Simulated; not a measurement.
Crystal: AlP.

```
CELL_PARAMETERS angstrom
0.00000 2.82125 2.82125
2.82125 0.00000 2.82125
2.82125 2.82125 0.00000
ATOMIC_POSITIONS crystal
Al 0.50000 0.50000 0.50000
P 0.00000 0.00000 0.00000
```

The cell was built by a generator and needn't be a form met in nature.

| Property | Result |
| --- | --- |
| Program | unnamed code |
| Task | relaxation of cell and atoms |
| Functional | B3LYP |
| Potentials or basis | built-in PAW |
| Cutoff | 420 eV (not typed: the program's choice for these potentials) |
| k mesh | 4 × 4 × 4 |
| Occupations | fermi-dirac, width 0.05 eV |
| Spin | no spin polarisation |

At the start: volume 22.46 Å³/atom.

Problem. How do energy, volume and symmetry change on relaxing?

Solution. It ends after 6 steps and the volume is 16.66 Å³/atom (-25.8 %); space group Fm-3m (No. 225, to 0.05 Å).

The path:
```csv
step,energy change (eV),largest force (eV/Å),volume (Å³)
1,0.0000,0.0000,44.91
2,-0.5323,0.0000,38.66
3,-0.7397,0.0000,33.01
4,-0.7404,0.0000,33.37
5,-0.7404,0.0000,33.31
6,-0.7396,0.0000,33.31
```

Final structure:
```cif
data_structure
_symmetry_space_group_name_H-M 'P 1'
_symmetry_Int_Tables_number 1
_cell_length_a 3.6117
_cell_length_b 3.6117
_cell_length_c 3.6117
_cell_angle_alpha 60.000
_cell_angle_beta 60.000
_cell_angle_gamma 60.000
_cell_volume 33.31
loop_
_atom_site_label
_atom_site_type_symbol
_atom_site_fract_x
_atom_site_fract_y
_atom_site_fract_z
_atom_site_occupancy
Al1 Al 0.50000 0.50000 0.50000 1
P1 P 0.00000 0.00000 0.00000 1
```

Caveat: the k mesh is coarse (spacing up to 0.48 Å⁻¹), so the values aren't converged, least of all with exact exchange; the volume moved by over 15 %; the plane-wave basis is chosen anew once the cell has moved, so the energies of steps on either side of that aren't comparable; the PAW data sets come from PBE, with cores solved anew for the run's functional, which leaves a small shift of forces and pressure.

Run time: the B3LYP cell relaxation behind this (2 atoms in its input) took 22 s on one NVIDIA H100 GPU, with 2 threads of AMD EPYC 7R13 (Zen 3). The host was shared, and the program was a development build.
